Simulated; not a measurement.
Method: DFT PBE, scalar-relativistic, plane waves, PAW. All cells share a 420 eV cutoff and Γ-centred k meshes spaced about 0.3 Å⁻¹ or finer (0.25 for metals, 2π included). No spin polarisation.

A search over trial structures of Hf4Cl3 gave this relaxed cell.

```
Hf Cl
1.0
     3.35623    0.00000    0.00000
    -1.67811    2.90658    0.00000
     0.00000    0.00000   35.04804
Hf Cl
8 6
Direct
  0.66667 0.33333 0.10437
  0.33333 0.66667 0.89563
  0.33333 0.66667 0.03669
  0.66667 0.33333 0.96330
  0.33333 0.66667 0.67592
  0.00000 0.00000 0.60986
  0.66667 0.33333 0.32408
  0.00000 0.00000 0.39014
  0.00000 0.00000 0.15512
  0.00000 0.00000 0.84488
  0.66667 0.33333 0.72628
  0.66667 0.33333 0.55942
  0.33333 0.66667 0.27372
  0.33333 0.66667 0.44058
```

Task: Is it a true minimum?

Result: As far as tested, yes. The phonons at Γ show no imaginary mode. (Phonon run: 12×12×1 k mesh, Gaussian smearing of 0.10 eV.) After random moves of the atoms it relaxes back. Other q points weren't tested. Hf on its first site has 3 Cl at 2.63 Å, 3 Hf at 3.06 Å and 6 Hf at 3.36 Å; Hf on its second site has 12 Hf at 3.06–3.36 Å; around Hf on its third site lie 3 Cl at 2.62 Å, 3 Hf at 3.02 Å and 6 Hf at 3.36 Å; Cl on its first site has 3 Hf at 2.63 Å; 3 more sites not described.

Weakly bound directions are ill-defined at this level, which has no dispersion term. These runs have no spin–orbit coupling, which can matter for Hf. Phonons of metals hang on the k mesh and the smearing.

Wall times, where recorded: PBE cell relaxation (14 atoms), 11 min on one thread; PBE phonon run, 47 min on 3 threads. They ran on Intel Xeon at 2.7 GHz. Launch command of the longer: `dft run input.yaml --threads 3 --pin off --max-ram 7680MiB --backend cpu --events-out ev --progress --plain --runs-dir out`. The times give a sense of scale, and aren't a controlled comparison. The hosts were shared, so the times are rough. The program was a development build.
